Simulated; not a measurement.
Structure relaxation of OsC2

All numbers below come from DFT r2SCAN, scalar-relativistic, plane waves, PAW. Cutoff 500 eV, Γ-centred k mesh, Gaussian smearing, no spin polarisation in the final step.

OsC2 was placed on the cuprite structure type (Pn-3m, No. 224), with Os in place of O, C in place of Cu, at a guessed volume.

```
Os C
1.0
     4.00583    0.00000    0.00000
     0.00000    4.00583    0.00000
     0.00000    0.00000    4.00583
Os C
2 4
Direct
  0.00000 0.00000 0.00000
  0.50000 0.50000 0.50000
  0.25000 0.25000 0.25000
  0.25000 0.75000 0.75000
  0.75000 0.75000 0.25000
  0.75000 0.25000 0.75000
```

Cell and atoms relax at zero pressure; the relaxation can't lower the symmetry of the start. After a coarse first stage the cell is made exact in the group found at 0.06 Å.

Formation energies are uncorrected and refer to the elements' standard structures at the same level.

(1) What does it relax into?

(2) What are its volume, energy, density and gap?

Answers

(1) It keeps Pn-3m (No. 224). The result has the cuprite structure. Conventional cell: a = 4.340 Å. Os has 4 C at 1.88 Å; C is coordinated by 2 Os at 1.88 Å.

Space group Pn-3m:1 (No. 224). a = 4.340 Å, b = 4.340 Å, c = 4.340 Å, α = 90.00°, β = 90.00°, γ = 90.00°
| atom | site | symmetry | x | y | z |
| --- | --- | --- | --- | --- | --- |
| Os | 2a | -43m | 0.0000 | 0.0000 | 0.0000 |
| C | 4b | .-3m | 0.2500 | 0.2500 | 0.2500 |

(2) The volume per atom is 13.63 Å³, the density is 8.70 g/cm³ and the energy over the elements is 1.66 eV/atom. The gap on the 10×10×10 mesh is 0 eV (a metal).

The final run used a 10×10×10 mesh on its 6-atom cell and 0.10 eV smearing. For metals, differences of a few meV/atom aren't resolved. Spin–orbit coupling is left out. A later test with randomly moved atoms lowered the energy by 156 meV/atom on a coarse mesh, so it isn't stable against such moves and is likely a saddle point held by symmetry.

Cost: 6 runs of about 15 core-minutes in all, on Arm Neoverse V2 (shared hosts).